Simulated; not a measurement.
# Cu/C/Cu: current against voltage, part 3 of 5

Aim: the current through Cu/C/Cu at finite bias, with the potential solved under that bias. Both electrodes are Cu fcc(111); the barrier is C diamond(111) (whole bilayers). In the first transport cell, after relaxation, the nearest pair of electrode and barrier is Cu–C at 2.04 Å, along the normal, at the lower face and Cu–C at 2.04 Å, along the normal, at the upper one. All share a net of side 2.567 Å, which strains the lower electrode by +0.0 % and the barrier by +1.7 %, against typed lattice constants near PBE's. The first steps treat the bulk electrodes alone.

PBE DFT, plane waves, PAW files (the session's first sound run).

So far. Step 3 (Relaxing the interfaces): The largest force component on a free atom ends at 0.018 eV/Å. The work functions of the outer faces are 4.81 and 4.81 eV.

**4. Current against voltage**

This step: PBE DFT, plane waves, PAW files; current against voltage, self-consistent between two reservoirs.

System of this step: Cu/C/Cu. The cell holds 26 atoms: 22 Cu and 4 C. Its edges and angles: a = 2.567 Å, b = 2.567 Å, c = 62.482 Å, α = 90.0°, β = 90.0°, γ = 120.0°. Regions: left electrode, 11 atoms (11 Cu); barrier, 4 atoms (4 C); right electrode, 11 atoms (11 Cu). Vacuum lies along c.

Under bias the potential drop changes the barrier, so density and potential are solved anew at each voltage between two reservoirs. The leads must hold the reservoirs as well as the screening charge.

File input.yaml:

```yaml
crystal:
  lattice:
    - [2.567, 0.0, 0.0]
    - [-1.2835, 2.2230872115, 0.0]
    - [0.0, 0.0, 62.4820421734]
  atoms:
    - { symbol: Cu, position: [0.66666667, 0.33333333, 0.1120321897] }
    - { symbol: Cu, position: [0.0, 0.0, 0.1455558657] }
    - { symbol: Cu, position: [0.33333333, 0.66666667, 0.1790795416] }
    - { symbol: Cu, position: [0.66666667, 0.33333333, 0.2126032176] }
    - { symbol: Cu, position: [0.0, 0.0, 0.2461268936] }
    - { symbol: Cu, position: [0.33333333, 0.66666667, 0.2796505696] }
    - { symbol: Cu, position: [0.66666667, 0.33333333, 0.3131742456] }
    - { symbol: Cu, position: [0.0, 0.0, 0.3466979215] }
    - { symbol: Cu, position: [0.33333333, 0.66666667, 0.3802215975] }
    - { symbol: Cu, position: [0.66666667, 0.33333333, 0.4137452735] }
    - { symbol: Cu, position: [0.0, 0.0, 0.4472064016] }
    - { symbol: C, position: [0.0, 0.0, 0.479905468] }
    - { symbol: C, position: [0.33333333, 0.66666667, 0.486997906] }
    - { symbol: C, position: [0.33333333, 0.66666667, 0.512517788] }
    - { symbol: C, position: [0.66666667, 0.33333333, 0.5200945316] }
    - { symbol: Cu, position: [0.66666667, 0.33333333, 0.5527935982] }
    - { symbol: Cu, position: [0.0, 0.0, 0.5862547265] }
    - { symbol: Cu, position: [0.33333333, 0.66666667, 0.6197784025] }
    - { symbol: Cu, position: [0.66666667, 0.33333333, 0.6533020785] }
    - { symbol: Cu, position: [0.0, 0.0, 0.6868257544] }
    - { symbol: Cu, position: [0.33333333, 0.66666667, 0.7203494304] }
    - { symbol: Cu, position: [0.66666667, 0.33333333, 0.7538731064] }
    - { symbol: Cu, position: [0.0, 0.0, 0.7873967824] }
    - { symbol: Cu, position: [0.33333333, 0.66666667, 0.8209204584] }
    - { symbol: Cu, position: [0.66666667, 0.33333333, 0.8544441343] }
    - { symbol: Cu, position: [0.0, 0.0, 0.8879678103] }
kpoints:
  mp_grid: { grid: [12, 12, 1] }
scf:
  occupations: { method: fermi_dirac, width: 0.1 }
  max_iter: 150
hamiltonian:
  xc: pbe
output:
  current_voltage:
    bias: [1.0, 2.0, -1.0, -2.0]
    kmesh: [24, 24]
    leads: [[4, 5], [20, 21]]
    electrode_ends: [10, 15]
  write_potential: true
  write_density: true
  volumetric_format: npy
  elf: true
```

Command:

```bash
dft run input.yaml --threads 4 --pin off --max-ram 16384MiB --backend cpu --events-out ev --progress --plain --runs-dir out
```

Numbers of over 12 decimals in the logs are rounded to 6 here.

The program printed:

```text
[...]
Crystal: 26 atoms, lattice volume = 356.564 Å³
Basis set: ecut = 420 eV, 7139 PW (Γ)
Bands: 261, of which v1, the nominal top of the filled ones, is band 217 counted from 1 (216 counted from 0)
Symmetry: 6 space group operations
[...]
k-points: 19 of 144 (time reversal used)
[...]
SCF iter   1: F=—  HF=-146754.151670 eV  |F-HF|=—  |Δ(HF+E_count)|=         —  Δρ=1.26e-2  dr2=5.11e1  ethr=1.77e-3  ⟨swp⟩=5.9  Hψ=17820  notcnv=0  defer=367
[...]
SCF iter  12: F=-146753.864819 eV  HF=-146753.864819 eV  |F-HF|=1.91e-8  |Δ(HF+E_count)|=   3.64e-9  Δρ=2.80e-6  dr2=3.29e-8  ethr=2.30e-11  ⟨swp⟩=11.2  Hψ=20413  notcnv=0
SCF 1 converged in 12 iterations: F = -146753.864819 eV  dr2 = 3.29e-8
[...]
bias +0 V, iteration  1: dr2 1.15e-1 eV, mean Fermi level 12.0558 eV
bias +0 V, iteration  2: dr2 3.30e-3 eV, mean Fermi level 12.0545 eV
bias +0 V, iteration  3: dr2 7.33e-3 eV, mean Fermi level 12.0614 eV
bias +0 V, iteration  4: dr2 7.66e-4 eV, mean Fermi level 12.0592 eV
bias +0 V, iteration  5: dr2 4.35e-4 eV, mean Fermi level 12.0605 eV
bias +0 V, iteration  6: dr2 2.78e-5 eV, mean Fermi level 12.0597 eV
bias +0 V, iteration  7: dr2 3.76e-6 eV, mean Fermi level 12.0599 eV
bias +0 V, iteration  8: dr2 1.18e-6 eV, mean Fermi level 12.0598 eV
bias +0 V, iteration  9: dr2 2.75e-7 eV, mean Fermi level 12.0598 eV
bias +0 V, iteration 10: dr2 4.96e-8 eV, mean Fermi level 12.0598 eV
bias +1 V, iteration  1: dr2 1.89e2 eV, mean Fermi level 12.1344 eV
bias +1 V, iteration  2: dr2 7.16e1 eV, mean Fermi level 12.1030 eV
bias +1 V, iteration  3: dr2 8.08e-1 eV, mean Fermi level 12.1085 eV
bias +1 V, iteration  4: dr2 9.65e-2 eV, mean Fermi level 12.0758 eV
bias +1 V, iteration  5: dr2 1.07e-1 eV, mean Fermi level 12.0915 eV
bias +1 V, iteration  6: dr2 1.09e-1 eV, mean Fermi level 12.0781 eV
bias +1 V, iteration  7: dr2 4.65e-2 eV, mean Fermi level 12.0795 eV
bias +1 V, iteration  8: dr2 8.76e-3 eV, mean Fermi level 12.0806 eV
bias +1 V, iteration  9: dr2 1.08e-3 eV, mean Fermi level 12.0804 eV
bias +1 V, iteration 10: dr2 2.69e-4 eV, mean Fermi level 12.0800 eV
bias +1 V, iteration 11: dr2 1.90e-4 eV, mean Fermi level 12.0801 eV
bias +1 V, iteration 12: dr2 2.28e-5 eV, mean Fermi level 12.0799 eV
bias +1 V, iteration 13: dr2 3.83e-6 eV, mean Fermi level 12.0799 eV
bias +1 V, iteration 14: dr2 1.57e-6 eV, mean Fermi level 12.0799 eV
bias +1 V, iteration 15: dr2 1.67e-7 eV, mean Fermi level 12.0799 eV
bias +1 V, iteration 16: dr2 2.22e-8 eV, mean Fermi level 12.0800 eV
bias +2 V, iteration  1: dr2 8.59e0 eV, mean Fermi level 12.1678 eV
bias +2 V, iteration  2: dr2 9.91e-1 eV, mean Fermi level 12.1369 eV
bias +2 V, iteration  3: dr2 8.00e-1 eV, mean Fermi level 12.1366 eV
bias +2 V, iteration  4: dr2 5.17e-2 eV, mean Fermi level 12.1360 eV
bias +2 V, iteration  5: dr2 3.08e-2 eV, mean Fermi level 12.1373 eV
bias +2 V, iteration  6: dr2 4.22e-2 eV, mean Fermi level 12.1333 eV
bias +2 V, iteration  7: dr2 4.29e-2 eV, mean Fermi level 12.1382 eV
bias +2 V, iteration  8: dr2 9.85e-3 eV, mean Fermi level 12.1371 eV
bias +2 V, iteration  9: dr2 7.47e-4 eV, mean Fermi level 12.1362 eV
bias +2 V, iteration 10: dr2 1.42e-3 eV, mean Fermi level 12.1367 eV
bias +2 V, iteration 11: dr2 3.47e-4 eV, mean Fermi level 12.1368 eV
bias +2 V, iteration 12: dr2 5.17e-5 eV, mean Fermi level 12.1371 eV
bias +2 V, iteration 13: dr2 9.31e-5 eV, mean Fermi level 12.1372 eV
bias +2 V, iteration 14: dr2 8.72e-6 eV, mean Fermi level 12.1372 eV
[...]
bias -2 V, iteration 10: dr2 1.35e-3 eV, mean Fermi level 12.1386 eV
bias -2 V, iteration 11: dr2 3.76e-4 eV, mean Fermi level 12.1385 eV
bias -2 V, iteration 12: dr2 1.07e-4 eV, mean Fermi level 12.1387 eV
bias -2 V, iteration 13: dr2 7.09e-5 eV, mean Fermi level 12.1388 eV
bias -2 V, iteration 14: dr2 3.76e-5 eV, mean Fermi level 12.1389 eV
bias -2 V, iteration 15: dr2 2.69e-6 eV, mean Fermi level 12.1388 eV
bias -2 V, iteration 16: dr2 3.34e-7 eV, mean Fermi level 12.1388 eV
bias -2 V, iteration 17: dr2 3.04e-7 eV, mean Fermi level 12.1388 eV
bias -2 V, iteration 18: dr2 3.37e-7 eV, mean Fermi level 12.1388 eV
bias -2 V, iteration 19: dr2 2.23e-7 eV, mean Fermi level 12.1388 eV
bias -2 V, iteration 20: dr2 1.36e-7 eV, mean Fermi level 12.1388 eV
bias -2 V, iteration 21: dr2 3.54e-8 eV, mean Fermi level 12.1388 eV
transmission: 180 of 1769 steps passed
transmission: 354 of 1769 steps passed
[...]
transmission: 1952 of 1952 steps passed
WARN: The output density's exchange-correlation potential varies sharply where the density is thin. Do not read a vacuum level from v_tot or v_xc, or from such a field of the output density. On a cell that repeats whose density bears no net charge and no dipole along the vacuum's axis use v_es (v_loc + v_h of the components); under efield.dipole_correction with no amplitude use v_es + v_field, which holds any externa [...]
SCF converged after 12 iterations
Free energy (F): -146753.864819 eV
[...]
Internal energy: -146753.568950 eV  (E = F + TS)
E sigma→0 (E₀):  -146753.716884 eV
Entropy (-TS):   -0.295869 eV (-11.380 meV/atom)
Fermi energy:    12.048785 eV
[...]
--- Band table (eV; the first three rows and the last of 19) ---
  k-point 0: bands = [... 213 lower, 10.3774, 10.4404, 10.4404, 10.4470, 10.4470, 10.4895, 10.4895, 10.4898, ... 40 higher]
  k-point 1: bands = [... 213 lower, 10.3750, 10.4452, 10.4502, 10.4940, 10.4943, 10.5074, 10.5892, 10.7343, ... 40 higher]
  k-point 2: bands = [... 213 lower, 10.4514, 10.4617, 10.5054, 10.5065, 10.5882, 10.6064, 10.7556, 10.9645, ... 40 higher]
  k-point 18: bands = [... 213 lower, 15.3943, 15.3945, 15.4052, 15.4052, 15.4432, 15.4478, 15.5186, 15.5187, ... 40 higher]
--- Current–voltage curve ---
  leads      : [4, 5] from 7.00 to 27.94 and [20, 21] from 34.54 to 55.48 Å, reservoirs outside 20.33 and 42.16
  electrodes : end at 27.94 and 34.54 Å
  density    : 279 bands, filled at a thermal energy of 1.000e-1 eV; current at 300 K
  bias (V)   current (A)   every other point   every other energy   edges, levels   drop (V)   electrons moved   misfit (meV)   iterations
        +0      0.0000e0            0.0000e0             0.0000e0        0.0000e0     +0.000            0.00e0           48.2   10
        +1     3.5297e-5           3.5919e-5            3.5298e-5      2.0007e-10     +0.527          -3.59e-4           63.1   16
        +2     5.4131e-5           5.3589e-5            5.4132e-5       2.4586e-9     +1.225          -2.44e-3           69.1   18
        -1    -3.5317e-5          -3.5927e-5           -3.5317e-5      1.3674e-10     -0.526           4.79e-4           63.1   15
        -2    -5.4070e-5          -5.3557e-5           -5.4070e-5       2.5290e-9     -1.222           2.50e-3           70.0   21
  At 0 V the conductance is 3.6864e-5 S, 6.4597e14 S/m².
  At 1, -1 V, more electrons lie in bound states, which couple to no lead and are filled by their side, than have moved since 0 V: before a thin film that holds them the field can be low. See output.current_voltage.electrode_ends.
```

It took 27 min on 4 threads of Arm Neoverse V2, shared host; peak memory 3.7 GiB.

In the SCF lines HF is the Harris–Foulkes energy and dr2 the Hartree energy of the density residual, in eV; the loop may stop once dr2 is under the threshold and the program's other checks hold. Hψ counts applications of the Hamiltonian.

This step gave:

```
free energy              : -146753.8648 eV
Fermi energy             : 12.05 eV
conductance at zero bias : 6.46e14 S/m²
```

Checks by voltage:

```tsv
bias (V)	current density (ampere/m²)	current on every other mesh point (ampere)	drop across the junction (V)	electrons moved	electrons in bound states	misfit, lower lead (eV)	misfit, upper lead (eV)	iterations
-2	-9.47e14	-5.36e-5	-1.222	0.0025	0.002483	0.07003	0.05296	21
-1	-6.19e14	-3.59e-5	-0.5257	4.79e-4	8.24e-4	0.06312	0.009193	15
0	0	0	0	0	0	0.04804	0.04822	10
1	6.19e14	3.59e-5	0.5265	-3.59e-4	7.71e-4	0.009837	0.06313	16
2	9.49e14	5.36e-5	1.225	-0.002443	0.002286	0.05216	0.06906	18
```

Cell area 5.707 Å^2. The current through one cell by bias:

```tsv
bias (V)	current through one cell (μA)
-2.00	-54.1
-1.00	-35.3
0.00	0
1.00	35.3
2.00	54.1
```

Bias 0 V. The transmission and channels, zone mean by energy, zero at the mean Fermi level:

```tsv
energy (eV)	transmission	channels, left	channels, right
-0.259	0.557	0.797	0.797
-0.233	0.554	0.797	0.797
-0.207	0.549	0.797	0.797
-0.181	0.544	0.797	0.797
-0.155	0.531	0.797	0.797
-0.129	0.519	0.786	0.786
-0.103	0.510	0.786	0.786
-0.078	0.503	0.786	0.786
-0.052	0.495	0.786	0.786
-0.026	0.485	0.786	0.786
0.000	0.475	0.786	0.786
0.026	0.466	0.786	0.786
0.052	0.458	0.786	0.786
0.078	0.450	0.786	0.786
0.103	0.442	0.786	0.786
0.129	0.443	0.807	0.807
0.155	0.440	0.807	0.807
0.181	0.435	0.807	0.807
0.207	0.429	0.807	0.807
0.233	0.423	0.807	0.807
0.259	0.416	0.786	0.786
```

Bias 2 V. Table of transmission and channels, zone mean by energy, zero at the mean Fermi level:

```tsv
energy (eV)	transmission	channels, left	channels, right
-1.189	0.428	1.79	0.724
-1.112	0.417	1.06	0.745
-1.086	0.444	1.05	0.766
-1.008	0.411	0.507	0.797
-0.905	0.410	0.523	0.797
-0.801	0.418	0.554	0.786
-0.724	0.463	0.606	0.786
-0.698	0.459	0.606	0.786
-0.595	0.459	0.627	0.807
-0.491	0.441	0.651	0.807
-0.388	0.440	0.672	0.828
-0.310	0.452	0.714	0.849
-0.207	0.422	0.703	0.839
-0.103	0.412	0.724	0.839
0.000	0.388	0.724	0.839
0.078	0.382	0.745	0.849
0.103	0.381	0.766	0.839
0.207	0.351	0.797	0.818
0.310	0.323	0.797	0.818
0.388	0.301	0.786	0.818
0.439	0.285	0.786	0.870
0.491	0.267	0.786	0.859
0.595	0.242	0.807	0.859
0.698	0.215	0.807	0.859
0.801	0.180	0.807	0.833
0.905	0.151	0.849	0.812
1.008	0.137	0.839	0.812
1.112	0.124	0.839	0.812
1.189	0.0967	0.839	0.781
```

Bias -2 V. Transmission and channels, zone mean against energy, zero at the mean Fermi level:

```tsv
energy (eV)	transmission	channels, left	channels, right
-1.189	0.428	0.724	1.78
-1.112	0.423	0.745	1.06
-1.008	0.414	0.797	0.502
-0.905	0.413	0.797	0.523
-0.801	0.425	0.786	0.554
-0.724	0.469	0.786	0.606
-0.698	0.465	0.786	0.606
-0.595	0.462	0.807	0.627
-0.491	0.443	0.807	0.651
-0.388	0.446	0.828	0.672
-0.310	0.450	0.849	0.714
-0.207	0.419	0.839	0.703
-0.103	0.410	0.839	0.724
0.000	0.386	0.839	0.724
0.078	0.380	0.849	0.745
0.103	0.380	0.839	0.766
0.207	0.347	0.818	0.797
0.310	0.320	0.818	0.797
0.388	0.298	0.818	0.786
0.439	0.282	0.870	0.786
0.491	0.263	0.859	0.786
0.595	0.239	0.859	0.807
0.698	0.213	0.859	0.807
0.801	0.178	0.833	0.807
0.905	0.148	0.812	0.849
1.008	0.134	0.812	0.839
1.112	0.121	0.812	0.839
1.189	0.0945	0.781	0.839
```

Table of Hartree potential energy less that at 0 V, planar mean by z:

```tsv
z (Å)	1 V (eV)	2 V (eV)	-1 V (eV)	-2 V (eV)
2.5	0.245	0.548	-0.231	-0.397
5.0	0.469	0.990	-0.448	-0.840
7.5	0.508	1.05	-0.483	-0.927
10.0	0.486	1.02	-0.467	-0.902
12.5	0.432	0.927	-0.427	-0.847
15.0	0.374	0.789	-0.377	-0.787
17.5	0.289	0.661	-0.331	-0.726
20.0	0.276	0.604	-0.285	-0.647
22.5	0.218	0.543	-0.255	-0.590
25.0	0.220	0.488	-0.254	-0.580
27.5	0.169	0.266	-0.288	-0.709
30.0	0.207	0.304	-0.0816	-0.348
32.5	-0.0726	-0.337	0.202	0.270
35.0	-0.285	-0.711	0.173	0.264
37.5	-0.256	-0.588	0.221	0.489
40.0	-0.257	-0.597	0.218	0.545
42.5	-0.288	-0.654	0.277	0.605
45.0	-0.333	-0.730	0.290	0.665
47.5	-0.378	-0.788	0.375	0.793
50.0	-0.428	-0.848	0.433	0.932
52.5	-0.467	-0.903	0.487	1.03
55.0	-0.483	-0.928	0.509	1.05
57.5	-0.447	-0.837	0.469	0.991
60.0	-0.229	-0.395	0.244	0.548
```

Valence density in the ca plane at fractional y = 0.000, with atoms of Cu and C within 0.2 Å of it. It is the smooth field of the valence electrons, not physical close to the nuclei.

Ten steps, logarithmic in the rise over the least value, from '0' (0 e/Å³) to '9' (53 e/Å³), each cell a mean:
```
00000378621222210000000000000378620000000000
00000145310122210001000000000145310000000000
11100011100011110112100011100011100011100111
12200000000011110122210012200000000122100122
12100001000011110122110012100001000112100122
01100123210112110011100001100123200011000011
00000267521222210000000000000367510000000000
00000389731232210000000000000489720000000000
```
Columns run along c (16.0 Å, from fractional 0.41 to 0.66 of the cell), rows up along a (2.6 Å). Atoms in or near the plane, at fractional coordinates: Cu at (0.45, 0.00), C at (0.48, 0.00), Cu at (0.59, 0.00).

Electrostatic potential energy in the ca plane at fractional y = 0.000, with atoms of Cu and C within 0.2 Å of it. With pseudopotentials it is smooth inside the atoms' cores, unlike the true potential.

Ten even steps from '0' (-42 eV) to '9' (15 eV), each cell a mean:
```
99999500168500499999999999998400169999999999
98999732489855799999999998999732489988999988
86799987899988899988899986799987899877899877
75689999999998889877899975689999999865799755
76789998999998899887899976799988999866899866
88899854689977899998999988899854689988999988
99999510269611699999999999999510279999999999
99998400058400389999999999998300059999999999
```
Columns run along c (16.0 Å, from fractional 0.41 to 0.66 of the cell; values clipped at the 3rd and 97th percentile), rows up along a (2.6 Å). Atoms in or near the plane, at fractional coordinates: Cu at (0.45, 0.00), C at (0.48, 0.00), Cu at (0.59, 0.00).

ELF in the ca plane at fractional y = 0.000, with atoms of Cu and C within 0.2 Å of it. It is the smooth field of the valence electrons, not physical close to the nuclei.

Ten even steps from '0' (0.03) to '9' (0.92), each cell a mean:
```
22221157425843630000000122221257412222222222
11122123214778740134311111121123212211122111
11112111112368742478742111112111122111122111
11112222110146543699863111112222221111111111
11112211111257643589852111112211122111111111
11122112113678741256421111112112112111122111
22221135315855630011100112221145312222222222
22331169526821430000000122221269512222222222
```
Columns run along c (16.0 Å, from fractional 0.41 to 0.66 of the cell), rows up along a (2.6 Å). Atoms in or near the plane, at fractional coordinates: Cu at (0.45, 0.00), C at (0.48, 0.00), Cu at (0.59, 0.00).

All 5 points reached self-consistency. On every other mesh point the currents change by up to 2 %. The leads' potential repeats within 70 meV, on the large side, so longer leads could move the currents.

(Continued in part 4 of 5.)

[Logs are printed without paths, hosts, clocks, repeated set-up lines and the standing remarks that a program may print on its own settings, such as how far it seeks lower states.]

[Hosts, paths, dates, database ids (printed as entryN), source tags and the programs' standing remarks are cut or masked in the printed files.]
